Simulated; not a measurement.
NaCrO2:

```
Na Cr O
1.0
     1.49906    0.86548    5.44216
    -1.49906    0.86548    5.44216
     0.00000   -1.73096    5.44216
Na Cr O
1 1 2
Cartesian
  0.0000 0.0000 8.1632
  0.0000 0.0000 0.0000
  0.0000 0.0000 4.3543
  0.0000 0.0000 11.9722
```

The cell was built by a generator and isn't the measured one.

* Program: an electronic-structure code
* Task: relaxation of the atoms
* Functional: PBE
* Potentials or basis: built-in PAW
* Cutoff: 420 eV (not typed: the program's choice for these potentials)
* k mesh: 7 × 7 × 7
* Occupations: fermi-dirac, width 0.05 eV
* Spin: collinear spin, ferromagnetic start
* Starting moments: [0.0, 3.0, 0.0, 0.0] μB

At the start: volume 10.59 Å³/atom.

Q: Where does the relaxation end?

A: Over 4 steps the energy falls by 4.3 meV/atom; space group R-3m (No. 166, to 0.05 Å); moment 3.00 μB per cell.

The path:
```
step  energy change (eV)  largest force (eV/Å)
   1              0.0000                0.5327
   2             -0.0150                0.1894
   3             -0.0172                0.0012
   4             -0.0172                0.0011
```

Final structure:
```xyz
4
Lattice="1.4991 0.8655 5.4422 -1.4991 0.8655 5.4422 0.0000 -1.7310 5.4422" Properties=species:S:1:pos:R:3 pbc="T T T"
Na    0.0000    0.0000    8.1632
Cr    0.0000    0.0000    0.0000
O     0.0000    0.0000    4.3865
O     0.0000    0.0000   11.9400
```

Caveat: the pressure holds a Pulay correction of +0.6 GPa for the finite cutoff; a cell with one magnetic atom can't hold antiferromagnetic order, which such compounds often take; the thresholds are loose for stress.

Time and hardware: the PBE relaxation behind this (4 atoms in its input) took 13 s of wall time on 2 threads of Arm Neoverse V1, with a peak memory of 0.38 GiB. The command was `dft run input.yaml --threads 2 --pin off --max-ram 5632MiB --backend cpu --events-out ev --progress --plain --runs-dir out`. The host was shared with other jobs. The program was a development build.
